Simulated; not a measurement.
Computed with DFT PBE, scalar-relativistic, plane waves, PAW. All cells share a 420 eV cutoff and Γ-centred k meshes spaced at most about 0.3 Å⁻¹ (about 0.25 or finer for metals, 2π included). No spin polarisation.

These are static total energies at zero pressure.

Two relaxed structures of ScTa₃F:

1.

```
CELL_PARAMETERS angstrom
3.34571 0.00000 0.00000
0.00000 3.34571 0.00000
0.00000 0.00000 7.56377
ATOMIC_POSITIONS crystal
Sc 0.00000 0.00000 0.50000
Ta 0.50000 0.50000 0.19581
Ta 0.50000 0.50000 0.80419
Ta 0.00000 0.00000 0.00000
F 0.50000 0.50000 0.50000
```

2.

```
CELL_PARAMETERS angstrom
4.41501 0.00000 0.00000
0.00000 4.41501 0.00000
0.00000 0.00000 4.41501
ATOMIC_POSITIONS crystal
Sc 0.00000 0.00000 0.00000
Ta 0.50000 0.50000 0.00000
Ta 0.50000 0.00000 0.50000
Ta 0.00000 0.50000 0.50000
F 0.50000 0.50000 0.50000
```

**Question.** Which is lower in energy, and by how much?

**Answer.** Cell 1 is lower, by 0.68 eV/atom. Cell 1 has space group P4/mmm (No. 123), 16.9 Å³/atom and no gap on its mesh; cell 2 has the antiperovskite type, space group Pm-3m (No. 221), 17.2 Å³/atom and no gap. In cell 1, Sc is surrounded by 4 F at 2.37 Å, 8 Ta at 3.30 Å, 4 Sc at 3.35 Å and 2 Ta at 3.78 Å; Ta on a site of symmetry 4mm is surrounded by 1 F at 2.30 Å, 4 Ta at 2.79 Å, 1 Ta at 2.96 Å, 4 Sc at 3.30 Å and 4 Ta at 3.35 Å; F has 2 Ta at 2.30 Å and 4 Sc at 2.37 Å; 1 more site not described. In cell 2, Sc is surrounded by 12 Ta at 3.12 Å; around Ta lie 2 F at 2.21 Å, 4 Sc at 3.12 Å and 8 Ta at 3.12 Å; F has 6 Ta at 2.21 Å. Both come from invented guesses.

Spin–orbit coupling, which can matter for Ta, is left out. A magnetic state wasn't ruled out in cells without spin, among them P4/mmm, Pm-3m. Cells relaxed within their symmetry can be saddle points.
